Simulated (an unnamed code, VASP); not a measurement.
# One calculation of MoS2, two programs

```
CELL_PARAMETERS angstrom
3.15404 0.00000 0.00000
-1.57702 2.73148 0.00000
0.00000 0.00000 32.00000
ATOMIC_POSITIONS crystal
Mo 0.00000 0.00000 0.50000
S 0.33333 0.66667 0.54898
S 0.33333 0.66667 0.45102
```

The cell was built by a generator and needn't be a form met in nature.

Alike in both runs: functional PBE; dispersion D3(BJ); k mesh 12 × 12 × 1; occupations gaussian, width 0.02 eV; no spin polarisation.

The unnamed code relaxed the structure, and its values are those at the end. VASP's run is a single point on that final structure, the one shown.

|  | VASP | unnamed code |
| --- | --- | --- |
| version | VASP 6.6.1 | unnamed code |
| potentials or method | VASP PAW PBE potentials, release 64 (Mo_sv, S) | scalar-relativistic, plane waves, PAW |
| plane-wave cutoff (eV) | 520 | 420 |
| valence electrons in the cell | 26 | 26 |

|  | VASP | unnamed code | unnamed code less VASP |
| --- | --- | --- | --- |
| gap on the k mesh at the Fermi level (eV) | 1.78 | 1.78 | -0.004 |
| least direct gap on the mesh (eV) | 1.78 | 1.78 | -0.004 |
| rms of the force components (eV/Å) | 0.006 | 0.000 | -0.0059 |

The functional is the same, so the differences come from potentials, cutoffs and numerics.

PBE gaps usually lie below the measured ones, often by a third to a half.
